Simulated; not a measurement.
An input:

```yaml
crystal:
  lattice:
    - [-1.4313465332, 1.4313465332, 1.4313465332]
    - [1.4313465332, -1.4313465332, 1.4313465332]
    - [1.4313465332, 1.4313465332, -1.4313465332]
  atoms:
    - { symbol: Cr, position: [0.0, 0.0, 0.0] }
hamiltonian:
  xc: revpbe
  pseudopotentials:
    kind: paw_fr
    paw:
      Cr: "pseudopotentials/Cr.paw"
basis:
  ecutwfc: 420
  fft_grid_basis: typed
kpoints:
  mp_grid: { grid: [15, 15, 15], shift: [0, 0, 0] }
magnetization:
  noncollinear: true
  spin_orbit: true
scf:
  occupations: { method: fermi_dirac, width: 0.1 }
```

and its output:

```
Engine: dft, aarch64-unknown-linux-gnu
Pseudopotentials: kind: paw_fr
Pseudopotential: Cr, paw_fr, valence charge 14, recommended cutoff 420 eV (normal) 
Functional definition: revPBE
  parameter kappa = 1.245
  parameter beta = 0.06672455060314922
  exchange = pbe_x(kappa = kappa, mu = beta*pi^2/3)
  correlation = pbe_c(beta = beta)
non-collinear run that drives no moment, with spin-orbit: no starting moment large enough to seed its density (crystal.atoms[].spin), no starting occupations that ask for one, no magnetisation constraint and no magnetic field, so the semilocal B_xc is pinned to zero
Crystal: 1 atoms, lattice volume = 11.730 Å³
Basis set: ecut = 420 eV, 225 PW (Γ)
Bands: 22, of which v1, the nominal top of the filled ones, is band 14 counted from 1 (13 counted from 0)
Symmetry: 48 space group operations + 48 with time reversal
Magnetic group: BNS 229.141 (UNI 1643), of the structure as read, at distance tolerance 2.3e-5 Å
k-points: 120 of 3375
Projection manifold: j_resolved (fully-relativistic pseudo-atomic orbitals)
Non-local potential: Cr, projectors of the file, l = 0: 3, l = 1: 4, l = 2: 6, l = 3: 2
PAW form: soft (Blöchl's): semilocal exchange-correlation on the pseudo side does not see the compensation charge
PAW frozen core: Cr, regenerated for the run's functional, and the local potential with it (the file was generated under x = pbe(κ = 0.804, μ = 0.2195149727645171), c = pbe(β = 0.06672455060314922))
PAW one-centre angular grid: Cr, 590 points (default); XC on 64 Gauss nodes
Initial density: superposition of atomic densities (chi_scale 0.1, normalization cell)
Initial wavefunctions: pseudopotential atomic-orbital guess
Functional: x = revpbe(κ = 1.245, μ = 0.2195149727645171), c = pbe(β = 0.06672455060314922)
SCF iter   1: F=—  HF=-3382.709809 eV  |F-HF|=—  |Δ(HF+E_count)|=         —  Δρ=2.45e-1  dr2=5.76e0  dr2_m=0.00e0 (ungated)  ethr=3.10e-3  |M|=0.00e0 ∫|m|=0.00e0 μB  |m|>n=0.0e0 m-floor=0.0e0 τ_xc=0.0e0  β_m=0.30  ⟨swp⟩=6.0  Hψ=6694  notcnv=0
SCF iter   2: F=—  HF=-3381.124534 eV  |F-HF|=—  |Δ(HF+E_count)|=    1.59e0  Δρ=5.42e-2  dr2=2.33e-1  dr2_m=0.00e0 (ungated)  ethr=3.10e-3  |M|=0.00e0 ∫|m|=0.00e0 μB  |m|>n=0.0e0 m-floor=0.0e0 τ_xc=0.0e0  β_m=0.33  ⟨swp⟩=2.3  Hψ=3147  notcnv=0  defer=40
SCF iter   3: F=—  HF=-3381.077791 eV  |F-HF|=—  |Δ(HF+E_count)|=   4.67e-2  Δρ=2.81e-2  dr2=2.77e-2  dr2_m=0.00e0 (ungated)  ethr=1.67e-3  |M|=0.00e0 ∫|m|=0.00e0 μB  |m|>n=0.0e0 m-floor=0.0e0 τ_xc=0.0e0  β_m=0.59  ⟨swp⟩=2.1  Hψ=2036  notcnv=0  defer=36
SCF iter   4: F=—  HF=-3381.067341 eV  |F-HF|=—  |Δ(HF+E_count)|=   1.04e-2  Δρ=5.73e-3  dr2=2.96e-3  dr2_m=0.00e0 (ungated)  ethr=1.98e-4  |M|=0.00e0 ∫|m|=0.00e0 μB  |m|>n=0.0e0 m-floor=0.0e0 τ_xc=0.0e0  β_m=0.71  ⟨swp⟩=2.0  Hψ=2512  notcnv=0  defer=36
SCF iter   5: F=—  HF=-3381.066802 eV  |F-HF|=—  |Δ(HF+E_count)|=   5.39e-4  Δρ=2.98e-3  dr2=8.23e-4  dr2_m=0.00e0 (ungated)  ethr=2.12e-5  |M|=0.00e0 ∫|m|=0.00e0 μB  |m|>n=0.0e0 m-floor=0.0e0 τ_xc=0.0e0  β_m=0.81  ⟨swp⟩=2.9  Hψ=2420  notcnv=0  defer=36
SCF iter   6: F=—  HF=-3381.066597 eV  |F-HF|=—  |Δ(HF+E_count)|=   2.05e-4  Δρ=4.69e-4  dr2=1.96e-5  dr2_m=0.00e0 (ungated)  ethr=5.88e-6  |M|=0.00e0 ∫|m|=0.00e0 μB  |m|>n=0.0e0 m-floor=0.0e0 τ_xc=0.0e0  β_m=0.78  ⟨swp⟩=2.1  Hψ=1535  notcnv=0  defer=36
SCF iter   7: F=—  HF=-3381.066593 eV  |F-HF|=—  |Δ(HF+E_count)|=   3.45e-6  Δρ=2.41e-5  dr2=3.97e-8  dr2_m=0.00e0 (ungated)  ethr=7.14e-10  |M|=0.00e0 ∫|m|=0.00e0 μB  |m|>n=0.0e0 m-floor=0.0e0 τ_xc=0.0e0  β_m=0.89  ⟨swp⟩=2.0  Hψ=4031  notcnv=0
SCF iter   8: F=-3381.066593 eV  HF=-3381.066593 eV  |F-HF|=7.91e-10  |Δ(HF+E_count)|=   5.14e-9  Δρ=2.78e-6  dr2=5.92e-10  dr2_m=0.00e0 (ungated)  ethr=2.83e-10  |M|=0.00e0 ∫|m|=0.00e0 μB  |m|>n=0.0e0 m-floor=0.0e0 τ_xc=0.0e0  ⟨swp⟩=1.0  Hψ=3475  notcnv=0
SCF 1 converged in 8 iterations: F = -3381.066593 eV  dr2 = 5.92e-10
SCF converged after 8 iterations
Magnetization: |M| = 0.0000 μB,  M = (+0.0000, +0.0000, +0.0000) μB
Absolute magnetization: 0.0000 μB (∫|m|)
  site 0: m = (+0.0000, +0.0000, +0.0000) μB, |m| = 0.0000 μB  (R = 1.02 Å)
Free energy (F): -3381.066593 eV
Harris-Foulkes:  -3381.066593 eV  (|F-HF|=7.91e-10)
Internal energy: -3381.038501 eV  (E = F + TS)
E sigma→0 (E₀):  -3381.052547 eV
Entropy (-TS):   -0.028093 eV (-28.093 meV/atom)
Fermi energy:    19.175611 eV
--- Per-component energies (eV) ---
  E_band       = -148.410587
  E_kinetic    = 342.975884
  E_local      = -1187.173262  (includes V_loc(G=0)·N_el)
  E_nonlocal   = 77.456135
  E_hartree    = 517.789626
  E_xc         = -140.237849
  E_vxc        = -178.745100  (∫ρ·V_xc dr)
  E_paw        = -1197.851882  (= ΣΔE_a)
  E_vpaw       = -238.504740  (= ΣTr[D̂ρ^β])
  E_aug_tail   = 0.000340  (compensation charges beyond the density's cutoff)
  E_ewald      = -1793.961031
  E_core_change = -0.036462  (= ΣΔE_core)
  E_smearing   = -0.028093  (= −TS)
  E_closure    = 0.000000  (closes the sum)
  Σ components = -3381.066593   (vs F -3381.066593, Δ=0.00e0)
```

Timing: a run of the calculation behind this took 1.4 s of wall time on 4 threads (processor not recorded). The program was a development build.
